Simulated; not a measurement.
**Calculated with an electronic-structure code: LaIO, settings compared**

input.yaml:

```yaml
crystal:
  lattice:
    - [3.96541, 0.0, 0.0]
    - [0.0, 3.96541, 0.0]
    - [0.0, 0.0, 9.122529]
  atoms:
    - { symbol: La, position: [0.0, 0.5, 0.12] }
    - { symbol: La, position: [0.5, 0.0, 0.88] }
    - { symbol: O, position: [0.0, 0.0, 0.0] }
    - { symbol: O, position: [0.5, 0.5, 0.0] }
    - { symbol: I, position: [0.0, 0.5, 0.675] }
    - { symbol: I, position: [0.5, 0.0, 0.325] }
  symmetry: { tolerance: 0.0003 }
kpoints:
  mp_grid: { grid: [5, 5, 2], shift: [0, 0, 0] }
magnetization:
  spin_polarized: false
scf:
  occupations: { method: fermi_dirac }
hamiltonian:
  pseudopotentials: { kind: paw }
  xc: pbe
basis:
  ecutwfc: 420
output:
  forces: true
  stress: true
  eigenvalues: true
  write_density: true
  write_potential: true
  elf: true
  volumetric_format: npy
relax:
  max_steps: 40
  cell: {}
```

Run with:

```bash
dft run input.yaml --threads 1 --pin off --max-ram 2560MiB --backend cpu --events-out ev --progress --plain --runs-dir out
```

Origin of the cell: a known structure type with other elements, at an estimated volume, so it need not be a known compound.

The smearing width isn't typed, so it takes its default of 0.1 eV.

Output of this run (shortened):

```
Pseudopotentials: kind: paw
Pseudopotential: La, paw, valence charge 11, recommended cutoff 420 eV (normal), La.paw
Pseudopotential: O, paw, valence charge 6, recommended cutoff 420 eV (normal), O.paw
Pseudopotential: I, paw, valence charge 17, recommended cutoff 420 eV (normal), I.paw
Functional definition: PBE
  exchange = pbe_x(kappa = kappa, mu = beta*pi^2/3)
  correlation = pbe_c(beta = beta)
Crystal: 6 atoms, lattice volume = 143.447 Å³
Basis set: ecut = 420 eV, 2815 PW (Γ), exchange–correlation on 54×54×128 points (8 copies of the dense FFT grid, shifted against one another)
Bands: 41, of which v1, the nominal top of the filled ones, is band 34 counted from 1 (33 counted from 0)
Symmetry: 16 space group operations
Space group: P4/nmm (ITA 129), of the structure as read, at distance tolerance 1.6e-3 Å
[… 7 lines left out …]
Initial density: superposition of atomic densities (neutral atoms: chi_scale 0, normalization atom), corrected by the library's trained network
Functional: x = pbe(κ = 0.804, μ = 0.219515), c = pbe(β = 0.066725)
SCF iter   1: F=—  HF=-28671.640298 eV  Δρ=1.94e-3  dr2=2.26e-3
SCF iter   2: F=—  HF=-28671.641227 eV  Δρ=1.13e-3  dr2=7.28e-4
SCF iter   3: F=—  HF=-28671.642072 eV  Δρ=4.40e-4  dr2=1.67e-4
SCF iter   4: F=—  HF=-28671.642204 eV  Δρ=1.60e-4  dr2=4.26e-5
SCF iter   5: F=—  HF=-28671.642150 eV  Δρ=6.79e-5  dr2=6.29e-6
SCF iter   6: F=—  HF=-28671.642153 eV  Δρ=1.68e-5  dr2=6.31e-7
SCF iter   7: F=—  HF=-28671.642153 eV  Δρ=8.35e-6  dr2=1.55e-7
SCF iter   8: F=-28671.642153 eV  HF=-28671.642153 eV  Δρ=1.74e-6  dr2=2.91e-9
relax step   1: F+E_penalty+E_count = -28671.642153 eV  Δ(F+E_penalty+E_count) = +0.000e0 eV  max|allowed force component| = 3.002e0 eV/Å  Δτ_max = 0.0000 Å  P = +14.837 GPa  Ω = 143.447 Å³ […]
relax step   2: F+E_penalty+E_count = -28672.477807 eV  Δ(F+E_penalty+E_count) = -8.357e-1 eV  max|allowed force component| = 1.584e0 eV/Å  Δτ_max = 0.1601 Å  P = -1.881 GPa  Ω = 162.375 Å³ […]
relax step   3: F+E_penalty+E_count = -28672.570719 eV  Δ(F+E_penalty+E_count) = -9.291e-2 eV  max|allowed force component| = 3.642e-1 eV/Å  Δτ_max = 0.1537 Å  P = -1.476 GPa  Ω = 169.351 Å³ […]
relax step   4: F+E_penalty+E_count = -28672.634387 eV  Δ(F+E_penalty+E_count) = -6.367e-2 eV  max|allowed force component| = 2.888e-2 eV/Å  Δτ_max = 0.0397 Å  P = -0.311 GPa  Ω = 165.065 Å³ […]
relax step   5: F+E_penalty+E_count = -28672.638951 eV  Δ(F+E_penalty+E_count) = -4.564e-3 eV  max|allowed force component| = 3.232e-2 eV/Å  Δτ_max = 0.0297 Å  P = -0.151 GPa  Ω = 166.563 Å³ […]
[… 5 lines left out …]
relax step  11: F+E_penalty+E_count = -28672.702279 eV  Δ(F+E_penalty+E_count) = -1.013e-2 eV  max|allowed force component| = 5.125e-4 eV/Å  Δτ_max = 0.0000 Å  P = +0.029 GPa  Ω = 173.994 Å³  stress off target by 1.11e-1 GPa […]
relax step  12: F+E_penalty+E_count = -28672.701420 eV  Δ(F+E_penalty+E_count) = +8.595e-4 eV  max|allowed force component| = 2.191e-2 eV/Å  Δτ_max = 0.0327 Å  P = +0.058 GPa  Ω = 176.041 Å³ […]
relax step  13: F+E_penalty+E_count = -28672.700523 eV  Δ(F+E_penalty+E_count) = +8.970e-4 eV  max|allowed force component| = 2.112e-2 eV/Å  Δτ_max = 0.0149 Å  P = -0.029 GPa  Ω = 177.097 Å³ […]
relax step  14: F+E_penalty+E_count = -28672.700500 eV  Δ(F+E_penalty+E_count) = +2.254e-5 eV  max|allowed force component| = 1.603e-4 eV/Å  Δτ_max = 0.0015 Å  P = -0.001 GPa  Ω = 177.149 Å³ […]
relax step  15: F+E_penalty+E_count = -28672.703733 eV  Δ(F+E_penalty+E_count) = -3.233e-3 eV  max|allowed force component| = 2.755e-4 eV/Å  Δτ_max = 0.0000 Å  P = +0.005 GPa  Ω = 177.149 Å³  stress off target by 3.51e-2 GPa […]
SCF 15 converged in 7 iterations: F = -28672.703733 eV  dr2 = 1.69e-11
basis re-selected at this cell: Δ(F+E_penalty+E_count) = -3.233e-3 eV, ΔP = +0.006 GPa vs the last step (what re-selecting the basis moved, of the pressure what is left beyond the Pulay corre […]
SCF converged after 7 iterations
Free energy (F): -28672.703733 eV
Harris-Foulkes:  -28672.703733 eV  (|F-HF|=6.55e-11)
Internal energy: -28672.703733 eV  (E = F + TS)
E sigma→0 (E₀):  -28672.703733 eV
Entropy (-TS):   -0.000000 eV (-0.000 meV/atom)
Fermi energy:    7.822242 eV
--- Per-component energies (eV) ---
  E_band       = -894.041035
  E_kinetic    = 1111.972340
  E_local      = -6750.954167  (includes V_loc(G=0)·N_el)
  E_nonlocal   = 107.776556
  E_hartree    = 3207.369611
  E_xc         = -683.880399
  E_vxc        = -742.503206  (∫ρ·V_xc dr)
  E_paw        = -20783.688176  (= ΣΔE_a)
  E_vpaw       = -1035.076753  (= ΣTr[D̂ρ^β])
  E_aug_tail   = 0.004791  (compensation charges beyond the density's cutoff)
  E_ewald      = -4881.304290
  E_smearing   = -0.000000  (= −TS)
  Σ components = -28672.703733   (vs F -28672.703733, Δ=0.00e0)
--- Forces (eV/Å), atoms counted from 1 ---
  atom   1  La     0.000000     0.000000    -0.000169
  atom   2  La     0.000000     0.000000     0.000169
  atom   3  O      0.000000     0.000000     0.000000
  atom   4  O      0.000000     0.000000    -0.000000
  atom   5  I      0.000000     0.000000     0.000276
  atom   6  I      0.000000     0.000000    -0.000276
  max |Σ_I F_I| component: 2.77e-17 eV/Å
--- Stress (GPa, compression-positive) ---
       -0.009899       0.000000       0.000000
        0.000000      -0.009899       0.000000
        0.000000       0.000000       0.035143
  P = ⅓ Tr σ = 0.0051 GPa (0.051 kbar)
--- Relaxed structure (12 steps of the walk, 12 accepted, 3 SCFs on fresh bases) ---
  F+E_penalty+E_count = -28672.703733 eV   max|allowed force component| = 2.755e-4 eV/Å   (the final SCF, on the basis selected at the relaxed cell)
  cell:  # Å, volume = 177.1489 Å³
    - [4.167422, 0.0, 0.0]
    - [0.0, 4.167422, 0.0]
    - [0.0, 0.0, 10.200076]
  atoms:
    - { symbol: La, position: [0.0, 0.5, 0.116699] }
    - { symbol: La, position: [0.5, 0.0, 0.883301] }
    - { symbol: O, position: [0.0, 0.0, 1.267e-19] }
    - { symbol: O, position: [0.5, 0.5, 1.267e-19] }
    - { symbol: I, position: [0.0, 0.5, 0.695317] }
    - { symbol: I, position: [0.5, 0.0, 0.304683] }
```

The same input was run again with these changes:

1. `kpoints.mp_grid.grid` [5, 5, 2] → [4, 4, 2]; `scf.occupations.method` fermi_dirac → tetrahedron_uncorrected
2. `hamiltonian.dispersion` default → d3bj; `relax.f_tol` default → 0.1; `relax.max_displacement` default → 0.1
3. `scf.lower_state_search` default → standard
4. `scf.mixing.preconditioner` default → kerker; `basis.ecutwfc` 420 → "40.4 Ry"

| run | end | SCF iterations | volume (Å³/atom) | max force component (eV/Å) | moment (μB) | ΔE(σ→0) (meV/atom) |
| --- | --- | --- | --- | --- | --- | --- |
| base | converged | 105 | 29.52 | 0.000 | – | 0 |
| 1 | converged | 106 | 29.55 | 0.001 | – | 1.63 |
| 2 | converged | 67 | 25.71 | 0.002 | – | – |
| 3 | converged | 112 | 29.52 | 0.000 | – | 0.00 |
| 4 | converged | 96 | 29.61 | 0.009 | – | -2.15 |

Energies are compared only where functional, datasets, charge and starting cell are the same.

Caveats of the base run: no spin-orbit coupling, though heavy elements are present; the relaxation held the start's symmetry, so the end may be a saddle point.

Run 1: forces and stress under tetrahedra may miss the slope of the energy.
Run 3: the end state was compared with a single point and may differ.

The base run ran for 120 s on 1 thread of Arm Neoverse V1, with other jobs on the host, peak memory 0.46 GiB, from the program's own first density.
